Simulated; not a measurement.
**SiW7 under compression: one row to predict**

The cell was found from a proposed guess, not taken from experiment.

Theory: DFT PBE, scalar-relativistic, plane waves, PAW. Settings of the last relaxation (8-atom cell): 420 eV, 10×10×4 k points, Gaussian smearing of 0.10 eV, no spin polarisation.

```cif
data_structure
_symmetry_space_group_name_H-M 'P4/mmm'
_symmetry_Int_Tables_number 123
_cell_length_a 3.1953
_cell_length_b 3.1953
_cell_length_c 12.2834
_cell_angle_alpha 90.000
_cell_angle_beta 90.000
_cell_angle_gamma 90.000
_cell_volume 125.41
loop_
_atom_site_label
_atom_site_type_symbol
_atom_site_symmetry_multiplicity
_atom_site_Wyckoff_symbol
_atom_site_fract_x
_atom_site_fract_y
_atom_site_fract_z
_atom_site_occupancy
Si1 Si 1 a 0.00000 0.00000 0.00000 1
W1 W 2 g 0.00000 0.00000 0.24226 1
W2 W 2 h 0.50000 0.50000 0.37171 1
W3 W 2 h 0.50000 0.50000 0.88352 1
W4 W 1 b 0.00000 0.00000 0.50000 1
```

The cell was set to several volumes, with shape and atoms relaxed at each where symmetry leaves them free. Pressure is positive in compression, and energies count from the lowest row. No row has a gap on its mesh.

```csv
row,V (Å³/atom),P (GPa),ΔE (meV/atom)
1,13.795,47.82,251.1
2,14.266,32.90,133.3
3,14.736,?,?
4,15.206,9.29,13.2
5,15.676,0.00,0.0
6,16.147,-7.93,12.0
7,16.617,-14.71,45.6
8,17.244,-22.20,118.5
```

Task: Find B = −V·ΔP/ΔV from rows 4 and 6 and from rows 1 and 2, and from the two its slope B′ and its value B0 at zero pressure.

Result: Rows 4 and 6 give −(15.206 + 16.147)/2 × (-7.93 − (9.29))/(16.147 − 15.206) = 286.9 GPa at a mean pressure of 0.68 GPa. Rows 1 and 2 give −(13.795 + 14.266)/2 × (32.90 − (47.82))/(14.266 − 13.795) = 444.4 GPa at a mean pressure of 40.36 GPa. So B′ = (444.4 − 286.9)/(40.36 − (0.68)) = 3.97 and B0 = 286.9 − 3.97 × (0.68) = 284.2 GPa. A third-order Birch–Murnaghan fit to all the energies gives B0 = 285.7 GPa and B′ = 4.2.

Task: Estimate the pressure and energy of row 3.

Result: From row 5, V0 = 15.676 × (1 + (0.00)/284.2) = 15.676 Å³/atom. Murnaghan's form P = (B0/B′)·[(V0/V)^B′ − 1] gives (284.2/3.97) × [(15.676/14.736)^3.97 − 1] = 19.92 GPa; the computed pressure is 20.17 GPa, so the estimate is off by -0.25 GPa. The work of compression from row 4, with the mean of the two pressures, gives ΔE = 13.2 + (19.92 + 9.29)/2 × (15.206 − 14.736)/160.2 × 1000 = 56.0 meV/atom (1 eV/Å³ = 160.2 GPa); the computed value is 55.9 meV/atom.

These runs have no spin–orbit coupling, which can matter for W. All volumes keep the k mesh of the relaxed cell. A later test with randomly moved atoms came back to the same energy, though modes that don't fit the test's cell weren't probed.

SiW7 is a stiff metal that grows stiffer under compression: the bulk modulus rises from 286.9 to 444.4 GPa between the two pairs of rows. The stiffness probably comes mainly from the tungsten 5d band, which is about half filled, so that bonding states are largely occupied and antibonding ones largely empty. As the atoms are pushed together, kinetic energy and core overlap repulsion rise faster than the bonding gain, which accounts for the steepening.

The pressure estimate for row 3 falls slightly short, probably because B′ itself declines with pressure. A slope taken across a wide range is then lower than the one at zero pressure, in line with the fit's 4.2 against 3.97. The closer agreement in energy owes something to cancellation: the mean of two pressures overstates the work along a convex curve, while the low pressure estimate reduces it. The results support smooth interpolation within this structure, but don't show whether the compound is stable against separation into tungsten and a silicide.

Wall time of the runs with 8 atoms in the input, where recorded: PBE cell relaxation (2 runs), 22 s to 1.9 min each; PBE fixed-volume relaxation (7 runs), 65 s to 2 min each. They ran on one thread of Intel Xeon 6975P-C (Granite Rapids). Launch command: `dft run input.yaml --threads 1 --pin off --max-ram 2560MiB --backend cpu --events-out ev --progress --plain --runs-dir out`. Each time covers all that its run computed. The hosts were shared, and the program was a development build.
